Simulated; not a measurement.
## N started on an O site in anatase TiO2, 108 atoms, charge −1

All numbers come from an electronic-structure code (PAW, plane waves, no spin–orbit coupling) at the single k point (¼, ¼, ¼) without its symmetry partners. The atoms were relaxed with PBEsol in a fixed cell; other functionals are single points on those atoms unless said otherwise. The valence top and gap of the host come from its small cell on a dense mesh, with the band extrema sought between the mesh points, lined up by the mean potential, PBEsol gap 2.10 eV, HSE06 gap 3.65 eV. The charge correction uses an assumed dielectric constant of 40.

Relaxed structure:

```
Ti O N
1.0
    11.31128    0.00001   -0.00003
     0.00001   11.31128   -0.00003
    -0.00002   -0.00002    9.54839
Ti O N
36 71 1
Direct
  0.00010 0.00014 0.00017
  0.00014 0.33403 0.00000
  0.00011 0.66628 0.99996
  0.33328 0.00016 0.00159
  0.33329 0.33620 0.00116
  0.33327 0.66414 0.00118
  0.66642 0.00014 0.00020
  0.66643 0.33400 0.99998
  0.66643 0.66624 0.99998
  0.00011 0.16699 0.24992
  0.99946 0.50013 0.25160
  0.00007 0.83325 0.24994
  0.33330 0.16770 0.24942
  0.33332 0.50010 0.26055
  0.33327 0.83253 0.24943
  0.66649 0.16699 0.24995
  0.66716 0.50009 0.25159
  0.66647 0.83323 0.24993
  0.16704 0.00008 0.75024
  0.16689 0.33416 0.74984
  0.16689 0.66601 0.74983
  0.49957 0.00011 0.75019
  0.49974 0.33419 0.74985
  0.49973 0.66602 0.74985
  0.83329 0.00010 0.75031
  0.83334 0.33354 0.75012
  0.83331 0.66664 0.75009
  0.16667 0.16716 0.50074
  0.17043 0.50011 0.49858
  0.16666 0.83308 0.50074
  0.49985 0.16719 0.50074
  0.49607 0.50014 0.49858
  0.49986 0.83307 0.50073
  0.83328 0.16682 0.50010
  0.83325 0.50010 0.49921
  0.83325 0.83342 0.50011
  0.00002 0.00012 0.20767
  0.99955 0.33309 0.20719
  0.99949 0.66717 0.20717
  0.33328 0.00012 0.20858
  0.33323 0.33362 0.20716
  0.33331 0.66661 0.20719
  0.66650 0.00012 0.20768
  0.66702 0.33309 0.20719
  0.66700 0.66714 0.20719
  0.99977 0.16555 0.45748
  0.99725 0.50013 0.45523
  0.99977 0.83460 0.45747
  0.33327 0.16772 0.45813
  0.33326 0.83248 0.45811
  0.66677 0.16560 0.45747
  0.66930 0.50011 0.45524
  0.66677 0.83459 0.45749
  0.99981 0.16656 0.04252
  0.99973 0.50013 0.04093
  0.99978 0.83369 0.04251
  0.33330 0.16662 0.04324
  0.33324 0.50013 0.03781
  0.33328 0.83361 0.04325
  0.66678 0.16656 0.04251
  0.66687 0.50012 0.04092
  0.66679 0.83368 0.04253
  0.00001 0.00014 0.79263
  0.99973 0.33273 0.79261
  0.99971 0.66749 0.79260
  0.33330 0.00011 0.79317
  0.33330 0.33321 0.79181
  0.33329 0.66702 0.79179
  0.66657 0.00015 0.79263
  0.66688 0.33274 0.79262
  0.66687 0.66748 0.79261
  0.16659 0.16701 0.29273
  0.16450 0.50018 0.28991
  0.16659 0.83324 0.29273
  0.49996 0.16706 0.29274
  0.50205 0.50011 0.28995
  0.49996 0.83324 0.29274
  0.83328 0.16679 0.29248
  0.83328 0.50012 0.28939
  0.83327 0.83349 0.29250
  0.16659 0.00010 0.95813
  0.16648 0.33267 0.95769
  0.16647 0.66759 0.95769
  0.49999 0.00010 0.95812
  0.50010 0.33269 0.95771
  0.50009 0.66756 0.95769
  0.83328 0.00013 0.95774
  0.83330 0.33306 0.95764
  0.83328 0.66716 0.95763
  0.16699 0.00010 0.54286
  0.16347 0.33254 0.54332
  0.16351 0.66767 0.54338
  0.49955 0.00012 0.54285
  0.50306 0.33256 0.54339
  0.50295 0.66766 0.54333
  0.83325 0.00011 0.54296
  0.83330 0.33282 0.54275
  0.83326 0.66739 0.54277
  0.16697 0.16643 0.70811
  0.16557 0.50009 0.70934
  0.16695 0.83378 0.70814
  0.49962 0.16644 0.70812
  0.50104 0.50012 0.70937
  0.49967 0.83379 0.70811
  0.83330 0.16655 0.70786
  0.83331 0.50010 0.70772
  0.83329 0.83367 0.70788
  0.33325 0.50004 0.46027
```

Chemical potentials μ are those of reference phases of the elements at zero temperature by the same functional (the usual solids, diamond for C, grey Sn, and the molecules H2, N2, O2, F2, Cl2, Br2 and S8).

| functional | E(defect) − E(host) − Σ nμ + q·E_VBM (eV) | monopole (eV) | alignment (eV) | formation energy at E_F = VBM (eV) | moment (μB) | wall time, shared host |
| --- | --- | --- | --- | --- | --- | --- |
| PBEsol | 5.74 | 0.05 | 0.01 | 5.80 | 0 (no spin) | 7.3 s on NVIDIA GB200 (relaxation) |
| HSE06 | 6.91 | 0.05 | 0.02 | 6.98 | 0 (no spin) | 44 s on NVIDIA GB200 |

HSE06 one-electron levels near the gap (the ten most localised at most), from the host's valence top, not corrected for the charge's images:

```tsv
level (eV)	spin	filling	atoms sharing it	element of the atom with most weight
-0.30	both	2.00	46.5	spread
-0.29	both	2.00	44.4	spread
-0.27	both	2.00	55.0	spread
-0.27	both	2.00	55.1	spread
-0.23	both	2.00	47.0	spread
-0.15	both	2.00	29.1	N
-0.13	both	2.00	42.4	spread
-0.08	both	2.00	47.8	spread
0.17	both	2.00	7.0	N
0.64	both	2.00	4.1	N
```

All elements are taken at their own reference at once; growth conditions shift these energies, within the limits that competing phases set.

One k point and a cell of this size can leave errors of several tenths of an eV in such numbers.
